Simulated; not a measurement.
Relaxation: Ti₂O₃

input.yaml:

```yaml
crystal:
  lattice:
    - [5.3313944, -0.01149704, -0.01241032]
    - [2.907318, 4.62978164, -0.00406132]
    - [2.90382152, 1.63576148, 4.14583004]
  atoms:
    - { symbol: Ti, position: [0.13373071, 0.0812497, 0.10154405], spin: 1.0 }
    - { symbol: Ti, position: [0.39988314, 0.39430123, 0.41637244], spin: 1.0 }
    - { symbol: Ti, position: [0.92591911, 0.88768782, 0.88381061], spin: 1.0 }
    - { symbol: Ti, position: [0.60018779, 0.59573204, 0.60393908], spin: 1.0 }
    - { symbol: O, position: [0.67712522, 0.81563171, 0.27184364] }
    - { symbol: O, position: [0.24386059, 0.69094285, 0.80570719] }
    - { symbol: O, position: [0.82060729, 0.2313815, 0.67326738] }
    - { symbol: O, position: [0.28792552, 0.21044935, 0.76042086] }
    - { symbol: O, position: [0.7441576, 0.30047814, 0.21045896] }
    - { symbol: O, position: [0.20222555, 0.74803789, 0.283011] }
kpoints:
  mp_grid: { grid: [4, 4, 4], shift: [0.0, 0.5, 0.0] }
magnetization:
  spin_polarized: true
scf:
  occupations: { method: methfessel_paxton, width: 0.09 }
  lower_state_search: "off"
hamiltonian:
  pseudopotentials: { kind: paw }
  xc: r2scan
basis:
  ecutwfc: 500
  fft_grid_basis: typed
relax:
  max_steps: 40
output:
  forces: true
  stress: true
  eigenvalues: true
  bader: false
  populations: true
  elf: true
  write_potential: true
  volumetric_format: npy
  dos:
    e_range: [-12, 8]
    de: 0.05
    projected: { site_lists: { O: [O], Ti: [Ti] } }
  write_density: true
checkpoint:
  read: saved_state
```

Run with:

```bash
dft run input.yaml --threads 2 --pin off --max-ram 4096MiB --backend cpu --events-out ev --progress --plain --runs-dir out
```

Origin of the cell: a strained cell with displaced atoms, so it need not be a known compound.

The saved state is a converged single point of the same cell.

Steps:

| step | ΔF (meV/atom) | max force component (eV/Å) | SCF iterations | step was |
| --- | --- | --- | --- | --- |
| 1 | 0.0 | 15.117 | 19 | accepted |
| 2 | -1175.1 | 9.947 | 13 | accepted |
| 3 | -2049.8 | 7.250 | 14 | accepted |
| 4 | -2801.8 | 4.117 | 23 | accepted |
| 5 | -3201.7 | 2.384 | 20 | accepted |
| 6 | -3321.9 | 1.896 | 10 | accepted |
| 7 | -3368.3 | 0.672 | 9 | accepted |
| 8 | -3371.8 | 0.209 | 7 | accepted |
| 9 | -3372.1 | 0.010 | 9 | accepted |
| 10 | -3372.1 | 0.010 | 7 | accepted |

The starting structure.

Space group P1 (No. 1); the run's cell has a = 5.331 Å, b = 5.467 Å, c = 5.319 Å, α = 56.62°, β = 57.08°, γ = 58.00°. Shortest distances: O–Ti 1.41 Å, O–O 2.50 Å, Ti–Ti 2.64 Å.

After:

Space group P-1 (No. 2); the run's cell has a = 5.331 Å, b = 5.467 Å, c = 5.319 Å, α = 56.62°, β = 57.08°, γ = 58.00°. Shortest distances: O–Ti 1.99 Å, Ti–Ti 2.54 Å, O–O 2.73 Å.

```
CELL_PARAMETERS angstrom
5.33139 -0.01150 -0.01241
2.90732 4.62978 -0.00406
2.90382 1.63576 4.14583
ATOMIC_POSITIONS crystal
Ti 0.15882 0.15196 0.15586
Ti 0.34433 0.33927 0.35025
Ti 0.84830 0.83929 0.84620
Ti 0.66280 0.65188 0.65180
O 0.56686 0.93864 0.24858
O 0.25502 0.55871 0.93266
O 0.93488 0.24605 0.56944
O 0.44041 0.05245 0.75353
O 0.75209 0.43255 0.06932
O 0.07212 0.74511 0.43274
```

```
Free energy lowered by  : 3372.1 meV/atom
Final pressure          : 1.12 GPa
Relaxation steps listed : 10
```

Caveats: a starting moment was lost; the SCF threshold is looser than advised for a stress; the given cell is far from equilibrium, with atoms too close or a volume far off.

It ran for 9.3 min on 2 threads of AMD EPYC 9R14 (Zen 4) (shared host), peak memory 0.99 GiB, from a saved density.
